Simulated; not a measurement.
A trial form of Zn3SnO3

Computed with DFT PBE, scalar-relativistic, plane waves, PAW. Cutoff 420 eV, Gaussian smearing, Γ-centred meshes. Cell and atoms relax first on a coarse mesh, the cell is then made exact in the group found at 0.06 to 0.08 Å, and last on a converged mesh; the steps can't lower the symmetry of their start. No spin polarisation.

The guess for Zn3SnO3 was proposed by analogy with related compounds (P4/mmm, No. 123). Its size is a guess.

```
Zn Sn O
1.0
     3.05000    0.00000    0.00000
     0.00000    3.05000    0.00000
     0.00000    0.00000   10.20000
Zn Sn O
3 1 3
Direct
  0.00000 0.00000 0.00000
  0.50000 0.50000 0.79000
  0.50000 0.50000 0.21000
  0.50000 0.50000 0.50000
  0.00000 0.00000 0.79000
  0.00000 0.00000 0.21000
  0.50000 0.50000 0.00000
```

Energies over the elements count from the elements' standard structures at the same level (O₂ as a molecule), with no fitted energy shifts. The references include grey tin.

Task: Describe the relaxed structure.

Result: The symmetry stays P4/mmm (No. 123). The volume per atom grows by 8.1 %, from 13.6 to 14.7 Å³. The shortest distance goes from 2.14 Å (Zn–O) to 2.10 Å (Zn–O). The ratio c/a of the conventional cell changes by a factor of 1.18. Conventional cell: a = 2.967 Å, c = 11.657 Å. Zn on a site of symmetry 4/mmm is surrounded by 4 O at 2.10 Å and 2 O at 2.24 Å; Zn on a site of symmetry 4mm has 5 O at 2.10–2.22 Å; around Sn lie 4 Sn at 2.97 Å; around O on a site of symmetry 4mm lie 4 Zn at 2.10 Å and 1 Zn at 2.24 Å; O on a site of symmetry 4/mmm is surrounded by 6 Zn at 2.10–2.22 Å.

```cif
data_structure
_symmetry_space_group_name_H-M 'P4/mmm'
_symmetry_Int_Tables_number 123
_cell_length_a 2.9665
_cell_length_b 2.9665
_cell_length_c 11.6572
_cell_angle_alpha 90.000
_cell_angle_beta 90.000
_cell_angle_gamma 90.000
_cell_volume 102.59
loop_
_atom_site_label
_atom_site_type_symbol
_atom_site_symmetry_multiplicity
_atom_site_Wyckoff_symbol
_atom_site_fract_x
_atom_site_fract_y
_atom_site_fract_z
_atom_site_occupancy
Zn1 Zn 1 a 0.00000 0.00000 0.00000 1
Zn2 Zn 2 h 0.50000 0.50000 0.80953 1
Sn1 Sn 1 d 0.50000 0.50000 0.50000 1
O1 O 2 g 0.00000 0.00000 0.80748 1
O2 O 1 c 0.50000 0.50000 0.00000 1
```

Task: How does it come out in energy, and is it a metal?

Result:

* Energy over the elements: −0.94 eV/atom
* Gap on the 10×10×4 mesh of the 7-atom cell: 0 eV (a metal)

The last run used Gaussian smearing of 0.10 eV. No dispersion correction is applied, so the spacing and binding between layers, chains or molecules are poorly described. Symmetry constrained the relaxation, so the result can be a saddle point. Another cell of the same search, in R3m, lies 191 meV/atom lower, so this cell isn't the stable form at this level.

Run times: 3 of the runs behind this (PBE cell relaxation; inputs of 7 atoms) took 91 s to 8.3 min of wall time each, on 1 to 4 threads of Intel Xeon at 2.5 GHz (Skylake/Cascade Lake). Launch command of the longest: `dft run input.yaml --threads 1 --pin off --max-ram 2560MiB --backend cpu --events-out ev --progress --plain --runs-dir out`. The hosts were shared, and the program was a development build.
